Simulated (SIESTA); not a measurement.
A calculation with SIESTA 5.4.2 of TaTe (ASE script, structure typed inline):

The input run.py:

```python
from ase import Atoms
from ase.calculators.siesta import Siesta
from ase.units import Ry, GPa
from ase.optimize import BFGS

atoms = Atoms(
    ['Ta', 'Te'],
    cell=[
        [3.670505, 0.050656, 0.017237],
        [0.050656, 3.614178, 0.063358],
        [0.017237, 0.063358, 3.56877],
    ],
    scaled_positions=[
        [0.0, 0.0, 0.0],
        [0.5, 0.5, 0.5],
    ],
    pbc=True,
)

fdf = {
    'SCFMustConverge': False,
    'DM.InitSpin': ['  1   0.250   168.47   -53.13', '  2   0.000   180.00     0.00'],
    'WriteOrbMom': 'true',
    'OccupationFunction': 'FD',
    'ElectronicTemperature': '0.05 eV',
    'MaxSCFIterations': '200',
    'SCF.Mixer.Method': 'Pulay',
    'SCF.Mixer.Weight': '0.1',
    'SCF.Mixer.History': '10',
    'SCF.DM.Tolerance': '5.0e-05',
    'SCF.H.Tolerance': '1.0e-03 eV',
    'WriteForces': 'true',
    'Charge.Mulliken': 'end',
    'PAO.PolarizationScheme': ['Ta.1 non-perturbative', 'Te.2 non-perturbative'],
}
calc = Siesta(
    label="TaTe",
    command="siesta < PREFIX.fdf > PREFIX.out",
    pseudo_path="pseudos",
    pseudo_qualifier="",
    xc=('GGA', 'PBE'),
    basis_set="TZDP",
    mesh_cutoff=800 * Ry,
    energy_shift=0.01 * Ry,
    kpts=[5, 5, 5],
    spin="spin-orbit",
    fdf_arguments=fdf,
)
atoms.calc = calc

opt = BFGS(atoms, trajectory="relax.traj")
converged = opt.run(fmax=0.01, steps=40)
print("converged:", converged)
print("cell (A):", atoms.cell.cellpar().round(5))
print("scaled positions:")
print(atoms.get_scaled_positions().round(6))
print(f"energy = {atoms.get_potential_energy():.6f} eV")
free = atoms.get_potential_energy(force_consistent=True)
print(f"free energy = {free:.6f} eV")
print("forces (eV/A):")
print(atoms.get_forces(apply_constraint=False).round(6))
print("stress (GPa, Voigt order, tension positive):", (atoms.get_stress() / GPa).round(4))
```

Potentials or basis: PseudoDojo 0.4 standard (PBE files, fully relativistic), TZDP (energy shift 0.01 Ry).

The run is started by

```console
$ python run.py
```

The cell isn't the ideal one: cell strained at random at fixed volume.

The cell was built by a generator and needn't be a form met in nature.

Q: Write the same calculation in another form: native input, structure typed inline.

A: As run:

The input TaTe.fdf:

```
SystemName                      TaTe
SystemLabel                     TaTe
NumberOfSpecies                 2
NumberOfAtoms                   2
%block ChemicalSpeciesLabel
  1  73 Ta
  2  52 Te
%endblock ChemicalSpeciesLabel

LatticeConstant                 1.0 Ang
%block LatticeVectors
     3.6705050000     0.0506560000     0.0172370000
     0.0506560000     3.6141780000     0.0633580000
     0.0172370000     0.0633580000     3.5687700000
%endblock LatticeVectors
AtomicCoordinatesFormat         Fractional
%block AtomicCoordinatesAndAtomicSpecies
     0.0000000000     0.0000000000     0.0000000000  1  Ta
     0.5000000000     0.5000000000     0.5000000000  2  Te
%endblock AtomicCoordinatesAndAtomicSpecies

%block kgrid.MonkhorstPack
    5   0   0  0.0
    0   5   0  0.0
    0   0   5  0.0
%endblock kgrid.MonkhorstPack
XC.Functional                   GGA
XC.Authors                      PBE
PAO.BasisSize                   TZDP
PAO.EnergyShift                 0.01 Ry
Mesh.Cutoff                     800 Ry
Spin                            spin-orbit
%block DM.InitSpin
    1   0.250   168.47   -53.13
    2   0.000   180.00     0.00
%endblock DM.InitSpin
WriteOrbMom                     true
OccupationFunction              FD
ElectronicTemperature           0.05 eV
MaxSCFIterations                200
SCF.MustConverge                false
SCF.Mixer.Method                Pulay
SCF.Mixer.Weight                0.1
SCF.Mixer.History               10
SCF.DM.Tolerance                5.0e-05
SCF.H.Tolerance                 1.0e-03 eV
WriteForces                     true
Charge.Mulliken                 end
MD.TypeOfRun                    Broyden
MD.Steps                        40
MD.MaxForceTol                  0.01 eV/Ang
MD.MaxDispl                     0.1 Ang
WriteCoorStep                   true
AtomCoorFormatOut               Fractional
%block PAO.PolarizationScheme
  Ta non-perturbative
  Te non-perturbative
%endblock PAO.PolarizationScheme
```

Potentials or basis: PseudoDojo 0.4 standard (PBE files, fully relativistic), TZDP (energy shift 0.01 Ry).

The run is started by

```bash
$ siesta TaTe.fdf > TaTe.out 2>&1
```

Both were run:

|  | ASE script, structure typed inline | native input, structure typed inline |
| --- | --- | --- |
| Band gap on the k mesh | none (metal or under the smearing width) | none (metal or under the smearing width) |
| Net moment | 0.00 μB per cell | 0.00 μB per cell |

Keys that steer only the numerical path or the files written may differ.

Caveat: the relaxation stopped at its first step, so nothing moved; semicore shells carry a single zeta, which can move pressures by several GPa and volumes by a few percent; with moments that point in different directions the gradient correction is approximate, so stress is left out; the basis of atomic orbitals isn't converged, which shifts pressures, moduli and gaps.

Run times: of two timed runs behind this (PBE relaxation with spin-orbit coupling; inputs of 2 atoms), the shorter needed 4 min of wall time and the longer 4.1 min, on one thread of AMD EPYC 7B13 (Zen 3). The hosts were shared with other jobs.
